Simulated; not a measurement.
Start of a relaxation of IrRh2:

```cif
data_structure
_symmetry_space_group_name_H-M 'P6_3/mmc'
_symmetry_Int_Tables_number 194
_cell_length_a 2.7059
_cell_length_b 2.7059
_cell_length_c 13.0406
_cell_angle_alpha 90.000
_cell_angle_beta 90.000
_cell_angle_gamma 120.000
_cell_volume 82.69
loop_
_atom_site_label
_atom_site_type_symbol
_atom_site_symmetry_multiplicity
_atom_site_Wyckoff_symbol
_atom_site_fract_x
_atom_site_fract_y
_atom_site_fract_z
_atom_site_occupancy
Ir1 Ir 2 d 0.33333 0.66667 0.75000 1
Rh1 Rh 4 f 0.33333 0.66667 0.08333 1
```

These are results of an electronic-structure code, DFT PBE, scalar-relativistic, plane waves, PAW, not measurements. Cutoff 420 eV, Gaussian smearing, Γ-centred meshes. Cell and atoms relax first on a coarse mesh and then on a finer one. In between, the cell is made exact in the group found at 0.06 Å. In metals the finer mesh still leaves noise of several meV/atom or more. The steps can't lower the symmetry of their start. No spin polarisation in the relaxation; trial moments died out in a coarse test.

A guess keeps its type if space group and coordination stay and the shape of the cell changes little (axis ratios within about 15 %, angles within 6°); the volume may change.

Q: Does this structure survive the relaxation?

A: It keeps its type. The symmetry stays P6_3/mmc (No. 194). The volume per atom grows by 3.4 %, from 13.8 to 14.2 Å³. The shortest distance goes from 2.68 Å (Ir–Rh and Rh–Rh) to 2.70 Å (Ir–Rh). The ratio c/a of the conventional cell changes by a factor of 1.00. Counting neighbours within 15 % of an atom's shortest distance, the start has Ir 12, Rh 12 and the end Ir 12, Rh 12.

The last run used an 18×18×4 mesh (in the run's order of axes) for its 6-atom cell and Gaussian smearing of 0.10 eV. Spin–orbit coupling, which can matter for Ir, is left out. Symmetry constrained the relaxation, so the result can be a saddle point. Another cell of IrRh2 relaxed alike, in P-3m1, lies 44 meV/atom lower, so this cell isn't the stable form at this level.

Wall-clock times, where recorded: PBE single point (2 runs, 6 atoms), 5.3 to 21 s each; PBE cell relaxation (3 runs, 3 to 6 atoms), 30 s to 4 min each. They ran on one thread of Intel Xeon Platinum 8259CL (Skylake/Cascade Lake). Launch command: `dft run input.yaml --threads 1 --pin off --max-ram 2560MiB --backend cpu --events-out ev --progress --plain --runs-dir out`. The times give a sense of scale, and aren't a controlled comparison. The hosts were shared, so the times are rough. The program was a development build.
